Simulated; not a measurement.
# Structure optimisation: tungsten, fcc

The calculation used an electronic-structure code, DFT, revPBE, plane waves (420 eV) with PAW, scalar-relativistic. (PAW data from PBE, frozen cores regenerated.)

k-point mesh 14×14×14, Fermi-Dirac smearing 0.1 eV, no spin polarisation. Cell and atoms relax.

Starting structure:

```cif
data_structure
_symmetry_space_group_name_H-M 'P 1'
_symmetry_Int_Tables_number 1
_cell_length_a 2.8194
_cell_length_b 2.8194
_cell_length_c 2.8194
_cell_angle_alpha 60.000
_cell_angle_beta 60.000
_cell_angle_gamma 60.000
_cell_volume 15.85
loop_
_atom_site_label
_atom_site_type_symbol
_atom_site_fract_x
_atom_site_fract_y
_atom_site_fract_z
_atom_site_occupancy
W1 W 0.00000 0.00000 0.00000 1
```

**Question.** What cell does the relaxation end in?

**Answer.** Fm-3m with a = 4.050 Å; 16.61 Å³ per atom against 15.85 at the start (4.8 %).

**Question.** How much energy does the relaxation gain?

**Answer.** 32.8 meV per atom.

Path of the relaxation (the plane waves are chosen anew near the end, which can shift the energy a little):

| step | E − E(final) (meV/atom) | V (Å³/atom) | P (GPa) | max force (eV/Å) |
| --- | --- | --- | --- | --- |
| 0 | 32.84 | 15.847 | 14.32 | 0.000 |
| 1 | 1.15 | 16.734 | -1.97 | 0.000 |
| 2 | 0.35 | 16.621 | -0.14 | 0.000 |
| 3 | 0.35 | 16.612 | 0.00 | 0.000 |
| 4 | 0.00 | 16.612 | 0.00 | 0.000 |

Timing: the revPBE relaxation behind this took 2.5 s (wall time) on 2 threads of Intel Xeon 6975P-C (Granite Rapids). The command was `dft run input.yaml --threads 2 --pin off --max-ram 5120MiB --backend cpu --events-out ev --progress --plain --runs-dir out`. The host was shared, so the time is rough. The program was a development build.
